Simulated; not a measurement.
These are results of DFT PBE, scalar-relativistic, plane waves, PAW, not measurements. Settings: cutoff 420 eV, Γ-centred meshes spaced at most about 0.3 Å⁻¹, and about 0.25 Å⁻¹ or finer for metals (2π included), Gaussian smearing. Spin is collinear in cells that carry moments; the others ran without spin or lost their moments.

All energies are static (0 K, no zero-point motion).

Question: Which of these relaxed structures of Ga3Mo is the lowest in energy?
A.
(parallel moments up to 0.6 μB)
```xyz
4
Lattice="-1.9082 1.9082 4.2492 1.9082 -1.9082 4.2492 1.9082 1.9082 -4.2492" Properties=species:S:1:pos:R:3 pbc="T T T"
Ga    0.0000    1.9082    2.1246
Ga    1.9082    0.0000    2.1246
Ga    0.0000    0.0000    4.2492
Mo    0.0000    0.0000    0.0000
```

B.
(no moments)
```xyz
8
Lattice="5.4929 0.0000 0.0000 -2.7464 4.7570 0.0000 0.0000 0.0000 4.7735" Properties=species:S:1:pos:R:3 pbc="T T T"
Ga    2.7464    3.1652    1.1934
Ga   -1.3679    3.9611    3.5801
Ga    1.3785    0.7959    1.1934
Ga    0.0000    1.5918    3.5801
Ga    4.1143    0.7959    1.1934
Ga    1.3679    3.9611    3.5801
Mo    0.0000    3.1713    1.1934
Mo    2.7464    1.5857    3.5801
```

C.
(no moments)
```xyz
4
Lattice="3.9670 0.0000 0.0000 0.0000 3.9670 0.0000 0.0000 0.0000 3.9670" Properties=species:S:1:pos:R:3 pbc="T T T"
Ga    0.0000    1.9835    1.9835
Ga    1.9835    0.0000    1.9835
Ga    1.9835    1.9835    0.0000
Mo    0.0000    0.0000    0.0000
```

D.
(no moments)
```xyz
4
Lattice="0.0000 3.1962 3.1962 3.1962 0.0000 3.1962 3.1962 3.1962 0.0000" Properties=species:S:1:pos:R:3 pbc="T T T"
Ga    3.1962    3.1962    3.1962
Ga    1.5981    1.5981    1.5981
Ga    4.7944    4.7944    4.7944
Mo    0.0000    0.0000    0.0000
```

Answer: A. The next of these, B, lies 142 meV/atom higher. Forms: A TiAl3 (D0_22) type, I4/mmm; B Ni3Sn (D0_19) type, P6_3/mmc; C Cu3Au (L1_2) type, Pm-3m; D BiF3 (D0_3) type, Fm-3m. Counting all near atoms (those within 1.25 times the shortest distance at each site; a plus sign parts nearer from farther groups): A has Ga 12, Mo 12; B has Ga 12, Mo 12; C has Ga 12, Mo 12; D has Ga 8+6, Mo 8+6. All come from invented guesses. The lowest form computed isn't among them: it has space group P4_2/mnm (No. 136), 19.9 Å³/atom and lies 36 meV/atom below the best shown.

Another magnetic order may lie lower. Cells relaxed within their symmetry can be saddle points. Some types were kept out of the candidates beforehand, so the set may lack a known form.
